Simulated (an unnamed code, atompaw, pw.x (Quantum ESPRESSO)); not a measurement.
pw.x on bcc Ta: one setting changed

Potential: PAW, atompaw 4.2.0.5, PBE; core [Kr] 4d10 4f14, reference 5s2 5p6 5d3 6s2 6p0; waves: 5s (bound): rc 1.65 bohr; 6s (bound): rc 2.30 bohr; 5p (bound): rc 2.10 bohr; 6p (bound, empty): rc 2.30 bohr; 5d (bound): rc 2.30 bohr; 5d channel at 4.3 Ry: rc 2.30 bohr; local part: bessel scheme, radius 1.90 bohr; core correction: smooth core density matched at 2.30 bohr; augmentation: besselshape compensation charge, radius 2.05 bohr; PAW radius 2.30 bohr; waves and projectors: custom rrkj vanderbiltortho.

The reference run (k-mesh 14³, cutoffs 50/500 Ry, Fermi–Dirac 0.01 Ry, mixing_beta 0.4, conv_thr 1e-9, no spin) gives 0.65 GPa at 18.192 Å³/atom, where all-electron LAPW gives 1.22 GPa. This run, with its own iteration cap, changes ecutrho/ecutwfc to 1, a wrong or extreme entry chosen on purpose.

```
&control
  calculation='scf', prefix='x', pseudo_dir='./', outdir='./tmp', tstress=.true., disk_io='none'
/
&system
  ibrav=0, nat=1, ntyp=1, ecutwfc=50, ecutrho=50, nbnd=14,
  occupations='smearing', smearing='fd', degauss=0.01
/
&electrons
  conv_thr=1e-09, mixing_beta=0.4, electron_maxstep=70
/
ATOMIC_SPECIES
Ta 1.0 Ta.UPF
CELL_PARAMETERS angstrom
  -1.65681297 1.65681297 1.65681297
  1.65681297 -1.65681297 1.65681297
  1.65681297 1.65681297 -1.65681297
ATOMIC_POSITIONS crystal
Ta 0.0000 0.0000 0.0000
K_POINTS automatic
14 14 14 0 0 0
```

```bash
pw.x < Ta.scf.in > Ta.scf.out
```

Task: How does the run end?

Result: It stops with "set_cutoff: ecutrho <= ecutwfc?!?".

```
Error in routine set_cutoff (1):
     ecutrho <= ecutwfc?!?
```

The run took about 0.6 s on one core of a shared host (Intel(R) Xeon(R) 6975P-C, 192 threads, 378 GiB, load 39).

Quantum ESPRESSO was version 7.5.
